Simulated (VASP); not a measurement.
# TePb (Fm-3m) in VASP: notebook

Runs on TePb. Level: PBE+D3(BJ). Tasks: relaxation of cell and atoms, single point.

Program: VASP 6.6.1. These are calculated values, not measurements. Logs are shortened: lines on timing, memory, paths and dates and some standing lists are left out, and cuts for length are marked.

**Measured values to compare with.**

A printed reference work, monograph reports, for a bulk crystal of TePb at 4.2 K: band gap 0.19 eV (direct).

The runs below are set against these values where they give the same quantity.

### 1 The cell of the first run

The structure is cubic, space group Fm-3m (No. 225). Conventional cell: a = 6.454 Å, b = 6.454 Å, c = 6.454 Å, α = 90.00°, β = 90.00°, γ = 90.00°. Within 4.2 Å of Te (site symmetry m-3m) lie 6 Pb at 3.23 Å. Pb (site symmetry m-3m) has 6 Te at 3.23 Å within 4.2 Å.

### 2 Relaxation of cell and atoms, PBE+D3(BJ)

INCAR

```
ALGO = Normal
EDIFF = 1E-7
EDIFFG = -0.002
ENCUT = 500
GGA = PE
GGA_COMPAT = F
IBRION = 2
ISIF = 3
ISMEAR = 0
IVDW = 12
LASPH = T
LCHARG = F
LREAL = F
LWAVE = F
NELM = 120
NELMIN = 4
NSW = 100
PREC = Accurate
SIGMA = 0.02
```

KPOINTS

```
k-points
0
Gamma
  8 8 8
```

POSCAR

```
TePb
1.0
    0.0000000000      3.2270500000      3.2270500000
    3.2270500000      0.0000000000      3.2270500000
    3.2270500000      3.2270500000      0.0000000000
Te Pb
1 1
Direct
    0.5000000000      0.5000000000      0.5000000000
    0.0000000000      0.0000000000      0.0000000000
```

Potentials or basis: VASP PAW PBE potentials, release 64 (Te, Pb_d).

Command:

```
$ cat potpaw_PBE.64/Te/POTCAR potpaw_PBE.64/Pb_d/POTCAR > POTCAR
$ mpirun -np 1 vasp_std > vasp.out
```

OUTCAR:

```text
EDIFF = 1E-7
   EDIFFG = -0.002
   ENCUT = 500
   GGA = PE
   IBRION = 2
   ISIF = 3
   ISMEAR = 0
   IVDW = 12
   LASPH = T
   LREAL = F
   NELM = 120
   NELMIN = 4
   NSW = 100
   PREC = Accurate
 IVDW          = 12

 ion  position               nearest neighbor table
   1  0.500  0.500  0.500-   2 3.23   2 3.23   2 3.23   2 3.23   2 3.23   2 3.23
   2  0.000  0.000  0.000-   1 3.23   1 3.23   1 3.23   1 3.23   1 3.23   1 3.23

  LATTYP: Found a face centered cubic cell.
 ALAT       =     6.4541000000

  Lattice vectors:

 A1 = (   0.0000000000,   3.2270500000,   3.2270500000)
 A2 = (   3.2270500000,   0.0000000000,   3.2270500000)
 A3 = (   3.2270500000,   3.2270500000,   0.0000000000)

Analysis of symmetry for initial positions (statically):
=====================================================================
 Subroutine PRICEL returns:
 Original cell was already a primitive cell.

 Routine SETGRP: Setting up the symmetry group for a
 face centered cubic supercell.

 Subroutine GETGRP returns: Found 48 space group operations
 (whereof 48 operations were pure point group operations)
 out of a pool of 48 trial point group operations.

The static configuration has the point symmetry O_h .

Analysis of symmetry for dynamics (positions and initial velocities):
=====================================================================
 Subroutine PRICEL returns:
 Original cell was already a primitive cell.

 Routine SETGRP: Setting up the symmetry group for a
 face centered cubic supercell.

 Subroutine GETGRP returns: Found 48 space group operations
 (whereof 48 operations were pure point group operations)
 out of a pool of 48 trial point group operations.

The dynamic configuration has the point symmetry O_h .

 Subroutine INISYM returns: Found 48 space group operations
 (whereof 48 operations are pure point group operations),
 and found     1 'primitive' translations

----------------------------------------------------------------------------------------

                                     Primitive cell

  volume of cell :      67.2120

  direct lattice vectors                    reciprocal lattice vectors
     0.000000000  3.227050000  3.227050000    -0.154940271  0.154940271  0.154940271
     3.227050000  0.000000000  3.227050000     0.154940271 -0.154940271  0.154940271
     3.227050000  3.227050000  0.000000000     0.154940271  0.154940271 -0.154940271

  length of vectors
     4.563737876  4.563737876  4.563737876     0.268364421  0.268364421  0.268364421

  position of ions in fractional coordinates (direct lattice)
     0.500000000  0.500000000  0.500000000
     0.000000000  0.000000000  0.000000000

  ion indices of the primitive-cell ions
   primitive index   ion index
                 1           1
                 2           2

----------------------------------------------------------------------------------------

 KPOINTS: k-points

Automatic generation of k-mesh.
 Grid dimensions read from file:
 generate k-points for:    8    8    8

 Generating k-lattice:

  Cartesian coordinates                     Fractional coordinates (reciprocal lattice)
    -0.019367534  0.019367534  0.019367534     0.125000000  0.000000000  0.000000000
     0.019367534 -0.019367534  0.019367534     0.000000000  0.125000000  0.000000000
     0.019367534  0.019367534 -0.019367534     0.000000000  0.000000000  0.125000000

  Length of vectors
     0.033545553  0.033545553  0.033545553

  Shift w.r.t. Gamma in fractional coordinates (k-lattice)
     0.000000000  0.000000000  0.000000000

 Subroutine IBZKPT returns following result:
 ===========================================

 Found     29 irreducible k-points:

 Following reciprocal coordinates:
            Coordinates               Weight
  0.000000  0.000000  0.000000      1.000000
  0.125000  0.000000  0.000000      8.000000
  0.250000  0.000000  0.000000      8.000000
  0.375000  0.000000  0.000000      8.000000
  0.500000  0.000000  0.000000      4.000000
  0.125000  0.125000  0.000000      6.000000
[... 16 lines left out ...]
  0.500000  0.250000  0.125000     48.000000
 -0.375000  0.250000  0.125000     24.000000
 [... further k-points ...]
   k-points           NKPTS =     29   k-points in BZ     NKDIM =     29   number of bands    NBANDS=     14
   number of dos      NEDOS =    301   number of ions     NIONS =      2
   total plane-waves  NPLWV =  46656
   dimension x,y,z NGX =    36 NGY =   36 NGZ =   36
   dimension x,y,z NGXF=    72 NGYF=   72 NGZF=   72
   ions per type =               1   1
   NGX,Y,Z   is equivalent  to a cutoff of  13.11, 13.11, 13.11 a.u.
   NGXF,Y,Z  is equivalent  to a cutoff of  26.23, 26.23, 26.23 a.u.
 SYSTEM =  unknown system
   PREC   = accura    normal or accurate (medium, high low for compatibility)
   ISTART =      0    job   : 0-new  1-cont  2-samecut
   ICHARG =      2    charge: 1-file 2-atom 10-const
   ISPIN  =      1    spin polarized calculation?
   LNONCOLLINEAR =      F non collinear calculations
   LSORBIT =      F    spin-orbit coupling
   LASPH  =      T    aspherical Exc in radial PAW
   ENCUT  =  500.0 eV  36.75 Ry    6.06 a.u.   8.32  8.32  8.32*2*pi/ulx,y,z
   NELM   =    120;   NELMIN=  4; NELMDL= -5     # of ELM steps
   EDIFF  = 0.1E-06   stopping-criterion for ELM
   LREAL  =      F    real-space projection
   EDIFFG = -.2E-02   stopping-criterion for IOM
   NSW    =    100    number of steps for IOM
   IBRION =      2    ionic relax: 0-MD 1-quasi-New 2-CG
   NFREE  =      1    steps in history (QN), initial steepest desc. (CG)
   ISIF   =      3    stress and relaxation
   ISYM   =      2    0-nonsym 1-usesym 2-fastsym
   POTIM  = 0.5000    time-step for ionic-motion
   TEBEG  =    0.0;   TEEND  =   0.0 temperature during run
   PSTRESS=    0.0 pullay stress
   NELECT =      20.0000    total number of electrons
   NUPDOWN=      -1.0000    fix difference up-down
   EMIN   =  10.00;   EMAX   =-10.00  energy-range for DOS
   EFERMI =   0.00;   METHOD = LEGACY
   ISMEAR =     0;   SIGMA  =   0.02  broadening in eV -4-tet -1-fermi 0-gaus
   EFERMI_NEDOS =   21; number of points for ismear=-14 and -15
   IALGO  =     38    algorithm
   IMIX   =      4    mixing-type and parameters
     AMIX     =   0.40;   BMIX     =  1.00
     AMIX_MAG =   1.60;   BMIX_MAG =  1.00
  volume/ion in A,a.u.               =      33.61       226.78
  Fermi-wavevector in a.u.,A,eV,Ry     =   1.092955  2.065386 16.252862  1.194552
  Thomas-Fermi vector in A             =   2.229231
   LORBIT       =      0    0 simple, 1 ext, 2 COOP (PROOUT), +10 PAW based schemes
   GGA     = PE    functional components
   LHFCALC =     F    Hartree Fock is set to
   AEXX    =    0.0000 exact exchange contribution
   IVDW    =    12    specifies the selected vdW correction
   LEPSILON=     F    determine dielectric tensor
   LRPA    =     F    only Hartree local field effects (RPA)
 conjugate gradient relaxation of ions
 non-spin polarized calculation
 Gauss-broadening in eV      SIGMA  =   0.02
  energy-cutoff  :      500.00
  volume of cell :       67.21
 maximum number of plane-waves:      1727
 NGX is ok and might be reduce to    36

--------------------------------------- Ionic step        1  -------------------------------------------

 number of electron      20.0000002 magnetization

 Free energy of the ion-electron system (eV)
  ---------------------------------------------------
  ext. energy  EPLUGINS =         0.00000000
  ---------------------------------------------------
  free energy    TOTEN  =        -7.49785035 eV

  energy without entropy =       -7.49785035  energy(sigma->0) =       -7.49785035

------------------------ aborting loop because EDIFF is reached ----------------------------------------

 Edisp (eV)   -0.80774

 E8    (eV) :    -0.3913

  FORCE on cell =-STRESS in cart. coord.  units (eV):
  Direction    XX          YY          ZZ          XY          YZ          ZX
  --------------------------------------------------------------------------------------
  -------------------------------------------------------------------------------------
  Total       0.11834     0.11834     0.11834    -0.00000     0.00000    -0.00000
  in kB       2.82105     2.82105     2.82105    -0.00000     0.00000    -0.00000
  external pressure =        2.82 kB  Pullay stress =        0.00 kB
[... 61 lines left out ...]
  energy  without entropy=       -8.3059099571  energy(sigma->0) =       -8.30590996

--------------------------------------- Ionic step        3  -------------------------------------------

 number of electron      20.0000003 magnetization

 Free energy of the ion-electron system (eV)
  ---------------------------------------------------
  ext. energy  EPLUGINS =         0.00000000
  ---------------------------------------------------
  free energy    TOTEN  =        -7.50349025 eV

  energy without entropy =       -7.50349025  energy(sigma->0) =       -7.50349025

 E-fermi :   5.7447     XC(G=0):  -9.2882

 val. band max:        5.5912784654   @ k =   0.5000   0.0000   0.0000
 cond. band min:       6.3319836503   @ k =   0.5000   0.0000   0.0000
 fundamental gap:      0.7407051849
 Fermi energy:         5.7447416763

 k-point     1 :       0.0000    0.0000    0.0000
  band No.  band energies     occupation
      1     -11.1271      2.00000
      2     -11.1271      2.00000
      3     -11.1181      2.00000
      4     -11.1181      2.00000
      5     -11.1181      2.00000
      6      -6.4058      2.00000
      7      -0.0106      2.00000
      8       4.2542      2.00000
      9       4.2542      2.00000
     10       4.2542      2.00000
     11       9.6658      0.00000
     12       9.6658      0.00000
     13       9.6658      0.00000
     14      11.3928      0.00000
[... 375 lines left out ...]
 k-point    24 :      -0.3750    0.2500    0.1250
  band No.  band energies     occupation
      1     -11.1556      2.00000
      2     -11.1348      2.00000
      3     -11.1120      2.00000
      4     -11.1064      2.00000
      5     -11.0984      2.00000
      6      -4.7875      2.00000
      7      -2.7210      2.00000
      8       2.8329      2.00000
      9       3.0406      2.00000
     10       5.1329      2.00000
     11       6.9302      0.00000
     12       9.1562      0.00000
     13       9.6086      0.00000
     14      12.4198      0.00000

 [... further k-points ...]

------------------------ aborting loop because EDIFF is reached ----------------------------------------

 Edisp (eV)   -0.80246

 E8    (eV) :    -0.3888

  FORCE on cell =-STRESS in cart. coord.  units (eV):
  Direction    XX          YY          ZZ          XY          YZ          ZX
  --------------------------------------------------------------------------------------
  -------------------------------------------------------------------------------------
  Total       0.00266     0.00266     0.00266    -0.00000     0.00000     0.00000
  in kB       0.06299     0.06299     0.06299    -0.00000     0.00000     0.00000
  external pressure =        0.06 kB  Pullay stress =        0.00 kB
[... 17 lines left out ...]
  FREE ENERGIE OF THE ION-ELECTRON SYSTEM (eV)
  ---------------------------------------------------
  free  energy   TOTEN  =        -8.3059525846 eV

  energy  without entropy=       -8.3059525846  energy(sigma->0) =       -8.30595258

 reached required accuracy - stopping structural energy minimisation
```

Wall time 49 s (1 thread of Intel Xeon (Emerald Rapids), shared host); peak memory 0.23 GiB.

What came out:

* Free energy: -8.3060 eV
* Relaxed volume: 33.82 Å³/atom
* Relaxed cell: a = 4.573 Å, b = 4.573 Å, c = 4.573 Å, α = 60.00°, β = 60.00°, γ = 60.00°
* Space group after relaxing (to 0.1 Å): Fm-3m (No. 225)
* Energy gained by relaxing: 0.2 meV/atom
* Ionic steps: 3
* Pressure after relaxing: 0.0 GPa
* Band gap on the k mesh: 0.74 eV
* Dispersion energy per atom: -0.401 eV

Step by step:
| step | energy change (eV) | largest force (eV/Å) | pressure (GPa) | volume (Å³) |
| --- | --- | --- | --- | --- |
| 1 | 0.0000 | 0.0000 | 0.28 | 67.21 |
| 2 | -0.0003 | 0.0000 | -0.09 | 67.79 |
| 3 | -0.0004 | 0.0000 | 0.01 | 67.64 |

Final structure:
```
Te Pb
1.0
     0.00000    3.23385    3.23385
     3.23385    0.00000    3.23385
     3.23385    3.23385    0.00000
Te Pb
1 1
Cartesian
  3.2338 3.2338 3.2338
  0.0000 0.0000 0.0000
```

Levels at points of the mesh, in eV from the valence-band top:
```csv
k point,band 8,band 9,band 10,band 11,band 12,band 13
"(0.00, 0.00, 0.00)",-1.34,-1.34,-1.34,4.07,4.07,4.07
"(0.50, 0.00, 0.00)",-0.88,-0.88,0.00,0.74,1.28,1.28
"(0.50, 0.50, 0.00)",-4.48,-2.79,-2.79,3.30,5.47,5.47
```

Caveat: spin-orbit coupling is left out, which moves the levels of the heavy elements. Zero-point motion and thermal expansion aren't in these numbers.

### 3 Single point, PBE+D3(BJ)

INCAR

```
SYSTEM = TePb
  PREC = Accurate
  ENCUT = 500
  EDIFF = 1E-6
  ISMEAR = 0
  SIGMA = 0.1
  LREAL = .FALSE.
  LASPH = .TRUE.
  NELM = 120
  ALGO = Normal
  ISIF = 2
  LWAVE = .FALSE.
  LCHARG = .FALSE.
  GGA = PE
  IVDW = 12
  NBANDS = 17
  GGA_COMPAT = .FALSE.
```

KPOINTS

```
Automatic mesh
0
G
  6 6 6
  0 0 0
```

POSCAR is that of step 2.

Potentials or basis: VASP PAW PBE potentials, release 64 (Te, Pb_d).

Command:

```
$ cat potpaw_PBE.64/Te/POTCAR potpaw_PBE.64/Pb_d/POTCAR > POTCAR
$ mpirun -np 1 vasp_std > vasp.out
```

It took 40 s on 1 thread of Intel Xeon 8481C, shared host; peak memory 0.21 GiB.

The run converged. Its results:

* Free energy: -8.3064 eV
* Pressure: 0.3 GPa
* Band gap on the k mesh: 0.73 eV
* Dispersion energy per atom: -0.404 eV

Levels at points of the mesh, in eV from the valence-band top:
```tsv
k point	band 8	band 9	band 10	band 11	band 12	band 13
(0.00, 0.00, 0.00)	-1.36	-1.36	-1.36	4.08	4.08	4.08
(0.50, 0.00, 0.00)	-0.90	-0.90	0.00	0.73	1.26	1.26
(0.50, 0.50, 0.00)	-4.53	-2.82	-2.82	3.27	5.49	5.49
```

Caveat: spin-orbit coupling is left out, which moves the levels of the heavy elements.

### 4 How close it comes

Step 3. A measured gap of TePb is 0.19 eV (direct; 4.2 K; a printed reference work, monograph); the calculated 0.73 eV misses it by +0.54 eV. Spin-orbit coupling on Pb, Te is left out. The value is that of PBE+D3(BJ) on a finite k mesh, which can miss the band edges, without temperature or zero-point motion.
